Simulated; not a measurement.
# Trial structures of Si₇Ge: starts and ends

These are results of an electronic-structure code, DFT PBE, scalar-relativistic, plane waves, PAW, not measurements. All cells share a 420 eV cutoff and Γ-centred k meshes spaced about 0.3 Å⁻¹ or finer (0.25 for metals, 2π included). No spin polarisation in the final relaxations.

Each guess was relaxed in cell and atoms at zero pressure, within the symmetry of its start. All energies are static (0 K, no zero-point motion). Coordination counts Si atoms around Ge (those within 1.25 times the shortest such distance or 1.15 times the sum of covalent radii).

```
guess                            made from  start group  V start (Å³/atom)  end group  V end (Å³/atom)  coordination at the end  gap on mesh (eV)  E over the lowest end (meV/atom)
    1  a cell proposed by chemical analogy         R-3m               20.2       R-3m             20.8                     Ge 3              0.54                                 0
    2  a cell proposed by chemical analogy       P6_3mc               20.2     P6_3mc             20.8                     Ge 4              0.27                                11
    3  a cell proposed by chemical analogy          R3m               20.3          ?                ?                        ?                 ?                                 ?
    4  a cell proposed by chemical analogy        P-4m2               20.2      P-4m2             20.8                     Ge 4              0.56                                 0
    5  a cell proposed by chemical analogy        P-43m               20.3      P-43m             20.8                     Ge 4              0.42                                 0
```

Guess 3 as it starts:

```
Si Ge
1.0
     1.92718    1.11266   12.59157
    -1.92718    1.11266   12.59157
     0.00000   -2.22532   12.59157
Si Ge
7 1
Direct
  0.50000 0.50000 0.50000
  0.18750 0.18750 0.18750
  0.93750 0.93750 0.93750
  0.25000 0.25000 0.25000
  0.68750 0.68750 0.68750
  0.75000 0.75000 0.75000
  0.43750 0.43750 0.43750
  0.00000 0.00000 0.00000
```

Question: Fill in the missing row: what does this guess relax into, and where does it rank?

Answer: It ends in Si and Ge ordered on diamond sites, space group R3m (No. 160), with a = 3.890 Å, c = 38.112 Å, 20.8 Å³/atom and a gap of 0.55 eV; its coordination is Ge 4. It lies 1 meV/atom over the lowest end, within the noise of guess 4 and below guess 2. Counting Si atoms around Ge, this end and the lowest (guess 5) both have Ge 4.

```
Si Ge
1.0
     1.94525    1.12309   12.70396
    -1.94525    1.12309   12.70396
     0.00000   -2.24618   12.70396
Si Ge
7 1
Direct
  0.49998 0.49998 0.49998
  0.18715 0.18715 0.18715
  0.93641 0.93641 0.93641
  0.24935 0.24935 0.24935
  0.68865 0.68865 0.68865
  0.75064 0.75064 0.75064
  0.43780 0.43780 0.43780
  0.00002 0.00002 0.00002
```

Energies over the elements count from the elements' standard structures at the same level, with no fitted energy shifts.

Question: Is the lowest end bound against the elements?

Answer: Too close to call: its formation energy is +0.007 eV/atom. The formation energy is too near zero to say whether this cell lies below the elements.

Kohn–Sham gaps at this level usually fall short of measured ones. With atoms moved at random, P-43m and P-4m2 came back. Without a clear test, and held by symmetry: R-3m, R3m and P6_3mc. A lower structure may well exist outside this small set. Some structure types and database cells were kept out of the candidates from the start, so a known form may be missing.

Where Ge sits on the tetrahedral network hardly affects the energy: four of the five ends are practically degenerate, and only P6_3mc stands apart, at 11 meV/atom. Its volume and Ge coordination match those of other ends, so the penalty probably comes from hexagonal stacking, whose eclipsed bonds are slightly less favourable than the staggered ones of diamond. The Ge 3 count in R-3m suggests a Ge–Ge contact completing the tetrahedron rather than a missing bond, and it carries no resolvable cost.

This indifference fits two isovalent elements with similar electronegativities and sp³ bonding. Ordering gains little ionic energy, while the larger Ge atom introduces modest strain, consistent with a formation energy of +0.007 eV/atom. The results therefore single out no preferred ordered compound. They are compatible with the known Si–Ge solid solution, in which configurational entropy favours mixing. The smaller gap of P6_3mc may reflect its stacking, but k-point sampling of the band edges could also contribute.

Timing: 10 of the runs behind this (PBE cell relaxation; inputs of 8 to 16 atoms) needed 23 s to 8.4 min of wall time each (median 2.2 min), on one thread of Intel Xeon at 2.5 GHz (Skylake/Cascade Lake). Launch command: `dft run input.yaml --threads 1 --pin off --max-ram 2560MiB --backend cpu --events-out ev --progress --plain --runs-dir out`. The hosts were shared, and the program was a development build.
